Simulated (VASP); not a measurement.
## CaS (strained rocksalt): a PBE single-point calculation in VASP

INCAR

```
LWAVE = .FALSE.
LASPH = .TRUE.
GGA = PE
PREC = Accurate
NELM = 120
LREAL = .FALSE.
ISIF = 2
SIGMA = 0.02
LCHARG = .FALSE.
ENCUT = 520
ISMEAR = -1
NSW = 0
NBANDS = 15
IBRION = -1
EDIFF = 1E-7
```

KPOINTS

```
KPOINTS created by Atomic Simulation Environment
0
Gamma
8 8 8
0 0 0
```

KPOINTS_OPT

```
special points
6
Reciprocal
0.0000000000 0.0000000000 0.0000000000 1
0.5000000000 0.0000000000 0.5000000000 1
0.6250000000 0.2500000000 0.6250000000 1
0.3750000000 0.3750000000 0.7500000000 1
0.5000000000 0.5000000000 0.5000000000 1
0.5000000000 0.2500000000 0.7500000000 1
```

POSCAR

```
Ca S
 1.0000000000000000
    -0.0432887652000000    2.8046563143999999    2.8046563143999999
     2.8046563143999999   -0.0432887652000000    2.8046563143999999
     2.8046563143999999    2.8046563143999999   -0.0432887652000000
 Ca  S
   1   1
Cartesian
  0.0000000000000000  0.0000000000000000  0.0000000000000000
  2.7830119317999995  2.7830119317999995  2.7830119317999995
```

VASP ran with the recommended PBE PAW datasets (16 valence electrons in the cell).

Command

```
mpirun -np 1 vasp_std
```

From OUTCAR

```
k-points           NKPTS =     65   k-points in BZ     NKDIM =     65   number of bands    NBANDS=     15

   NELECT =      16.0000    total number of electrons

   dimension x,y,z NGX =    30 NGY =   30 NGZ =   30
   dimension x,y,z NGXF=    60 NGYF=   60 NGZF=   60

  energy-cutoff  :      520.00
  volume of cell :       45.14
      direct lattice vectors                 reciprocal lattice vectors
    -0.043288765  2.804656314  2.804656314    -0.174199756  0.176930610  0.176930610
     2.804656314 -0.043288765  2.804656314     0.176930610 -0.174199756  0.176930610
     2.804656314  2.804656314 -0.043288765     0.176930610  0.176930610 -0.174199756

 k-points in reciprocal lattice and weights: KPOINTS created by Atomic Simulation Env
   0.00000000  0.00000000  0.00000000       0.002
   0.12500000  0.00000000  0.00000000       0.012
   0.25000000  0.00000000  0.00000000       0.012
   0.37500000  0.00000000 -0.00000000       0.012
   0.50000000  0.00000000  0.00000000       0.006
   0.12500000  0.12500000 -0.00000000       0.012
   0.25000000  0.12500000  0.00000000       0.023
   0.37500000  0.12500000 -0.00000000       0.023
   ...

 E-fermi :   3.3945

 k-point     1 :       0.0000    0.0000    0.0000
  band No.  band energies     occupation
      1     -36.2312      2.00000
      2     -17.2169      2.00000
      3     -17.2125      2.00000
      4     -17.2125      2.00000
      5      -8.5097      2.00000
      6       2.8542      2.00000
      7       2.8542      2.00000
      8       2.9700      2.00000
      9       6.9867      0.00000
     10       6.9867      0.00000
     11       7.0666      0.00000
     12       7.2918      0.00000
     13       7.6680      0.00000
     14       7.6680      0.00000
     15      13.8121      0.00000

 k-point     2 :       0.1250    0.0000    0.0000
  band No.  band energies     occupation
      1     -36.2293      2.00000
      2     -17.2409      2.00000
      3     -17.2185      2.00000
      4     -17.2142      2.00000
      5      -8.3968      2.00000
      6       2.1941      2.00000
      7       2.6211      2.00000
      8       2.7255      2.00000
      9       7.0433      0.00000
     10       7.2273      0.00000
     11       7.3833      0.00000
     12       7.9272      0.00000
     13       8.0812      0.00000
     14       8.0987      0.00000
     15      13.9632      0.00000

 k-point     3 :       0.2500    0.0000    0.0000
  band No.  band energies     occupation
      1     -36.2249      2.00000
      2     -17.3066      2.00000
      3     -17.2240      2.00000
      4     -17.2183      2.00000
      5      -8.1100      2.00000
      6       1.0086      2.00000
      7       2.1644      2.00000
      8       2.2699      2.00000
      9       7.2062      0.00000
     10       7.8241      0.00000
     11       7.9590      0.00000
     12       9.1226      0.00000
     13       9.1275      0.00000
     14       9.2898      0.00000
     15      13.3609      0.00000

 k-point     4 :       0.3750    0.0000   -0.0000
  band No.  band energies     occupation
      1     -36.2205      2.00000
      2     -17.3705      2.00000
      3     -17.2294      2.00000
      4     -17.2225      2.00000
      5      -7.7975      2.00000
      6       0.0671      2.00000
      7       1.7977      2.00000
      8       1.9056      2.00000
      9       7.6614      0.00000
     10       8.6091      0.00000
     11       8.7294      0.00000
     12       9.5841      0.00000
     13      10.3320      0.00000
     14      10.3397      0.00000
     15      12.8060      0.00000

 k-point     5 :       0.5000    0.0000    0.0000
  band No.  band energies     occupation
      1     -36.2187      2.00000
      2     -17.3964      2.00000
      3     -17.2316      2.00000
      4     -17.2242      2.00000
      5      -7.6582      2.00000
      6      -0.2894      2.00000
      7       1.6632      2.00000
      8       1.7721      2.00000
      9       8.1823      0.00000
     10       8.9641      0.00000
     11       9.0773      0.00000
     12       9.2576      0.00000
     13      11.1404      0.00000
     14      11.1908      0.00000
     15      11.7468      0.00000

 k-point     6 :       0.1250    0.1250   -0.0000
  band No.  band energies     occupation
      1     -36.2287      2.00000
      2     -17.2409      2.00000
      3     -17.2225      2.00000
      4     -17.2205      2.00000
      5      -8.3657      2.00000
      6       1.9702      2.00000
      7       2.6425      2.00000
      8       2.7311      2.00000
      9       6.6724      0.00000
     10       7.5530      0.00000
     11       7.5725      0.00000
     12       7.7229      0.00000
     13       7.7859      0.00000
     14       8.9602      0.00000
     15      14.1759      0.00000

 k-point     7 :       0.2500    0.1250    0.0000
  band No.  band energies     occupation
      1     -36.2251      2.00000
      2     -17.2880      2.00000
      3     -17.2307      2.00000
      4     -17.2240      2.00000
      5      -8.1567      2.00000
      6       1.1711      2.00000
      7       2.2371      2.00000
      8       2.4298      2.00000
      9       6.6450      0.00000
     10       7.9109      0.00000
     11       8.0928      0.00000
     12       8.4290      0.00000
     13       8.5469      0.00000
     14      10.2102      0.00000
     15      13.6550      0.00000

 k-point     8 :       0.3750    0.1250   -0.0000
  band No.  band energies     occupation
      1     -36.2207      2.00000
      2     -17.3476      2.00000
      3     -17.2369      2.00000
      4     -17.2299      2.00000
      5      -7.8759      2.00000
      6       0.3706      2.00000
      7       1.7707      2.00000
      8       2.0482      2.00000
      9       7.0439      0.00000
     10       8.6290      0.00000
     11       8.8200      0.00000
     12       9.3647      0.00000
     13       9.4612      0.00000
     14      10.8631      0.00000
     15      12.5324      0.00000

 k-point     9 :       0.5000    0.1250    0.0000
  band No.  band energies     occupation
      1     -36.2180      2.00000
      2     -17.3822      2.00000
      3     -17.2418      2.00000
      4     -17.2332      2.00000
      5      -7.6887      2.00000
      6      -0.0880      2.00000
      7       1.5491      2.00000
      8       1.8018      2.00000
      9       7.7665      0.00000
     10       8.9818      0.00000
     11       9.2485      0.00000
     12       9.4177      0.00000
     13      10.3696      0.00000
     14      11.0796      0.00000
     15      11.8529      0.00000

 k-point    10 :      -0.3750    0.1250    0.0000
  band No.  band energies     occupation
      1     -36.2187      2.00000
      2     -17.3731      2.00000
      3     -17.2457      2.00000
      4     -17.2288      2.00000
      5      -7.7258      2.00000
      6       0.0064      2.00000
      7       1.6191      2.00000
      8       1.7830      2.00000
      9       7.9258      0.00000
     10       8.7275      0.00000
     11       8.9379      0.00000
     12       9.5807      0.00000
     13       9.9581      0.00000
     14      11.1421      0.00000
     15      12.5697      0.00000

 k-point    11 :      -0.2500    0.1250    0.0000
  band No.  band energies     occupation
      1     -36.2223      2.00000
      2     -17.3261      2.00000
      3     -17.2427      2.00000
      4     -17.2217      2.00000
      5      -7.9600      2.00000
      6       0.6189      2.00000
      7       1.9413      2.00000
      8       2.0074      2.00000
      9       7.4429      0.00000
     10       7.9991      0.00000
     11       8.6091      0.00000
     12       8.7555      0.00000
     13       9.8595      0.00000
     14      10.2753      0.00000
     15      13.2159      0.00000

 k-point    12 :      -0.1250    0.1250    0.0000
  band No.  band energies     occupation
      1     -36.2267      2.00000
      2     -17.2706      2.00000
      3     -17.2312      2.00000
      4     -17.2166      2.00000
      5      -8.2351      2.00000
      6       1.4884      2.00000
      7       2.3446      2.00000
      8       2.4384      2.00000
      9       7.1957      0.00000
     10       7.4472      0.00000
     11       7.8399      0.00000
     12       7.9542      0.00000
     13       9.0304      0.00000
     14       9.0960      0.00000
     15      13.8753      0.00000

 k-point    13 :       0.2500    0.2500   -0.0000
  band No.  band energies     occupation
      1     -36.2226      2.00000
      2     -17.2951      2.00000
      3     -17.2408      2.00000
      4     -17.2398      2.00000
      5      -8.0772      2.00000
      6       0.8776      2.00000
      7       2.2954      2.00000
      8       2.3960      2.00000
      9       5.9635      0.00000
     10       8.0725      0.00000
     11       8.1840      0.00000
     12       8.8136      0.00000
     13       8.8773      0.00000
     14      11.4673      0.00000
     15      12.9360      0.00000

 ...

  Total        0.5832501      0.5832501      0.5832501      0.1404256      0.1404256      0.1404256
  in kB       20.6993708     20.6993708     20.6993708      4.9836620      4.9836620      4.9836620
  external PRESSURE =      20.6993708 kB  Pullay stress =       0.0000000 kB

 POSITION                                       TOTAL-FORCE (eV/Angst)
 -----------------------------------------------------------------------------------
      0.00000      0.00000      0.00000         0.000000     -0.000000      0.000000
      2.78301      2.78301      2.78301         0.000000      0.000000     -0.000000
 -----------------------------------------------------------------------------------
    total drift:                               -0.000000      0.000000      0.000000

  FREE ENERGIE OF THE ION-ELECTRON SYSTEM (eV)
  ---------------------------------------------------
  free  energy   TOTEN  =       -10.3515619609 eV

  energy  without entropy=      -10.3515619609  energy(sigma->0) =      -10.35156196
```

```json
{
  "gap between bands v and c": "2.22 eV",
  "least direct gap": "3.07 eV",
  "pressure": "2.1 GPa"
}
```

Band v is the last that the valence electrons fill when counted band by band, and c is the next.
